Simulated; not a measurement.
**TlF: a single-point run**

The task is a single-point run on TlF. The structure is shown as the input types it. The cell is built on a prototype (CsCl type) and needn't be the phase found in nature.

Method: density functional or hybrid calculation with the settings of its input, plane waves (as first typed).

5 further runs of the same task are left out: 4 that didn't finish, 1 set aside as unsound or not needed.

## (1) The system as given

The structure is cubic, space group Pm-3m (No. 221). The conventional cell has a = 3.360 Å, b = 3.360 Å, c = 3.360 Å, α = 90.00°, β = 90.00°, γ = 90.00°. Tl (site symmetry m-3m) has 8 F at 2.91 Å as nearest neighbours. F (site symmetry m-3m) has 8 Tl at 2.91 Å as nearest neighbours.

Coordinates:

```cif
data_structure
_symmetry_space_group_name_H-M 'Pm-3m'
_symmetry_Int_Tables_number 221
_cell_length_a 3.3601
_cell_length_b 3.3601
_cell_length_c 3.3601
_cell_angle_alpha 90.000
_cell_angle_beta 90.000
_cell_angle_gamma 90.000
_cell_volume 37.94
loop_
_atom_site_label
_atom_site_type_symbol
_atom_site_symmetry_multiplicity
_atom_site_Wyckoff_symbol
_atom_site_fract_x
_atom_site_fract_y
_atom_site_fract_z
_atom_site_occupancy
Tl1 Tl 1 a 0.00000 0.00000 0.00000 1
F1 F 1 b 0.50000 0.50000 0.50000 1
```

## (2) The calculation

File input.yaml:

```yaml
crystal:
  lattice:
    - [3.3600774388, 0.0, 0.0]
    - [0.0, 3.3600774388, 0.0]
    - [0.0, 0.0, 3.3600774388]
  atoms:
    - { symbol: Tl, position: [0.0, 0.0, 0.0] }
    - { symbol: F, position: [0.5, 0.5, 0.5] }
kpoints:
  mp_grid: { grid: [4, 4, 4] }
hamiltonian:
  xc: hse06
scf:
  occupations: { method: fixed }
  n_extra_bands: 4
  max_iter: 93
output:
  forces: true
  stress: true
  eigenvalues: true
basis:
  ecutrho_ratio: 2
```

Started as:

```sh
$ dft run input.yaml --threads 4 --pin off --max-ram 3686MiB --backend cpu --events-out ev --progress --plain --runs-dir out
```

What happens when this is run?

The run converged and reported no error, with warnings (cutoff below recommended, stress exchange threshold loose, stress scf threshold loose). Its log warns: «basis.ecutrho_ratio = 2 (ecutrho = 840 eV) is below the records' recommended 1680 eV»

Look at the input: basis.ecutrho_ratio is 2. The density grid can't hold the products of the orbitals.

The test: delete basis.ecutrho_ratio (the default then holds).

Time and hardware: of two timed runs behind this (inputs of 2 atoms), the shorter took 11 s of wall time and the longer 15 s, on 4 threads (processor not recorded). Among them: HSE06 single point, 15 s. The program was a development build.
